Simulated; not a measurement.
**Run, VO**

Input file of the program:

```yaml
crystal:
  lattice:
    - [0.0, 2.21389988, 2.21389988]
    - [2.21389988, 0.0, 2.21389988]
    - [2.21389988, 2.21389988, 0.0]
  atoms:
    - { symbol: V, position: [0.0, 0.0, 0.0], spin: 3.0 }
    - { symbol: O, position: [0.5, 0.5, 0.5] }
kpoints:
  mp_grid: { grid: [9, 9, 9], shift: [0, 0, 0] }
  band_path:
    path:
      - [0.0, 0.0, 0.0]
      - [0.5, 0.0, 0.5]
      - [0.625, 0.25, 0.625]
      - [0.375, 0.375, 0.75]
      - [0.0, 0.0, 0.0]
      - [0.5, 0.5, 0.5]
      - [0.5, 0.25, 0.75]
      - [0.5, 0.0, 0.5]
    npoints: 8
magnetization:
  spin_polarized: true
scf:
  occupations: { method: fermi_dirac, width: 0.0668 }
  lower_state_search: "off"
  max_iter: 200
hamiltonian:
  pseudopotentials: { kind: paw }
  xc: pbe
  hubbard:
    projectors: all-electron-ortho-atomic
    sites: [{ species: V, l: d, u_eff: 2.38 }]
basis:
  ecutwfc: 420
  fft_grid_basis: typed
output:
  forces: true
  stress: true
  eigenvalues: true
  bader: true
  populations: true
  elf: true
  write_potential: true
  volumetric_format: npy
  dos:
    e_range: [-12, 8]
    de: 0.05
    projected: { site_lists: { O: [O], V: [V] } }
checkpoint:
  read: saved_state
```

The run starts from an earlier solution of this cell. Magnetic state (reached from a saved solution, and it need not be the lowest): V1 up.

Excerpt of what it printed:

```
V: projections on atomic orbitals take those of the free atom [Ne] 3s2 3p6 3d3 4s2, of charge +0.00 (hamiltonian.pseudopotentials.projection_atoms); the dataset's partial waves leave at most 5.8e-7 of an orbital's norm unspanned inside its sphere
O: projections on atomic orbitals take those of the free atom [He] 2s2 2p4, of charge +0.00 (hamiltonian.pseudopotentials.projection_atoms); the dataset's partial waves leave at most 1.9e-8 of an orbital's norm unspanned inside its sphere
Pseudopotentials: kind: paw
Pseudopotential: V, paw, valence charge 13, recommended cutoff 420 eV (normal), V.paw
Pseudopotential: O, paw, valence charge 6, recommended cutoff 420 eV (normal), O.paw
Functional definition: PBE
  exchange = pbe_x(kappa = kappa, mu = beta*pi^2/3)
  correlation = pbe_c(beta = beta)
Crystal: 2 atoms, lattice volume = 21.702 Å³
Basis set: ecut = 420 eV, 411 PW (Γ), exchange–correlation on 48×48×48 points (8 copies of the dense FFT grid, shifted against one another)
Bands: 15, of which v1, the nominal top of the filled ones, is band 10 counted from 1 (9 counted from 0)
Symmetry: 48 space group operations
Space group: Fm-3m (ITA 225), of the structure as read, at distance tolerance 2.8e-5 Å
Magnetic group: BNS 225.116 (UNI 1618), of the structure as read, at distance tolerance 2.8e-5 Å
k-points: 35 of 729
Initial density: read from a saved state, or passed on in memory by an earlier SCF of this step, an earlier step, the calling program or the single point that the run made first
Starting moments: Σ|m| = 3 μB on 1 of 2 sites; this step starts from the density that it was given
Functional: x = pbe(κ = 0.804, μ = 0.2195), c = pbe(β = 0.0667)
SCF iter   1: F=—  Δρ=9.93e-3  dr2=1.27e-3  dr2_m=6.86e-3  M=3.000 μB ∫|m|=3.003 μB
SCF iter   2: F=—  Δρ=3.47e-3  dr2=6.41e-4  dr2_m=6.37e-5  M=3.000 μB ∫|m|=3.003 μB
SCF iter   3: F=—  Δρ=2.32e-3  dr2=2.59e-4  dr2_m=2.43e-5  M=3.000 μB ∫|m|=3.003 μB
SCF iter   4: F=—  Δρ=2.82e-4  dr2=2.91e-5  dr2_m=6.27e-7  M=3.000 μB ∫|m|=3.003 μB
SCF iter   5: F=—  Δρ=9.09e-5  dr2=2.31e-6  dr2_m=7.26e-8  M=3.000 μB ∫|m|=3.003 μB
SCF iter   6: F=—  Δρ=2.78e-5  dr2=1.61e-7  dr2_m=5.49e-9  M=3.000 μB ∫|m|=3.003 μB
SCF iter   7: F=—  Δρ=2.32e-5  dr2=2.76e-7  dr2_m=8.31e-10  M=3.000 μB ∫|m|=3.003 μB
SCF iter   8: F=-3479.2750 eV  Δρ=6.15e-6  dr2=1.73e-8  dr2_m=4.09e-10  M=3.000 μB ∫|m|=3.003 μB
Magnetization: 3.0000 μB (11.0000 up, 8.0000 down)
Absolute magnetization: 3.0008 μB (∫|ρ↑−ρ↓|, with the PAW one-centre terms)
Spin contamination: 0.0051 ħ² per cell (⟨S²⟩ above its minimum at these occupations)
Per-site moments (μB) at R_I (Å): [(2.3215, 0.9132), (0.0578, 0.9132)]
Free energy (F): -3479.2750 eV
Harris-Foulkes:  -3479.2750 eV  (|F-HF|=8.39e-9)
Internal energy: -3479.2750 eV  (E = F + TS)
E sigma→0 (E₀):  -3479.2750 eV
Entropy (-TS):    0.0000 eV (-0.029 meV/atom)
Fermi energy:    14.2353 eV
--- Per-component energies (eV) ---
  E_band       = -160.3692
  E_kinetic    = 510.3147
  E_local      = -1254.2969  (includes V_loc(G=0)·N_el)
  E_nonlocal   = 10.2523
  E_hartree    = 537.0127
  E_xc         = -202.6332
  E_vxc        = -257.3267  (∫ρ·V_xc dr)
  E_hubbard    = 0.6849  (on-site DFT+U / exact-exchange correction)
  E_vhub       = -2.9303  (the Hubbard potential's part of the band-sum identity)
  E_paw        = -1275.8678  (= ΣΔE_a)
  E_vpaw       = -240.4160  (= ΣTr[D̂ρ^β])
  E_aug_tail   = 0.0029  (compensation charges beyond the density's cutoff)
  E_ewald      = -1804.7446
  E_smearing   =  0.0000  (= −TS)
--- Stress (GPa, compression-positive) ---
        1.2451       0.0000       0.0000
        0.0000       1.2451       0.0000
        0.0000       0.0000       1.2451
  P = ⅓ Tr σ = 1.2451 GPa (12.451 kbar)
--- Bader charges: 2 sites ---
  site symbol  charge [e]  shift [e]    m [muB]
     0      V      1.4352     0.0030     2.7516
     1      O     -1.4352     0.0030     0.2484
```

Origin: a known structure type with other elements, at an estimated volume, so it need not be a known compound.

Timing: the run behind this (2 atoms in its input) needed 13 s on one thread (processor not recorded). The program was a development build.
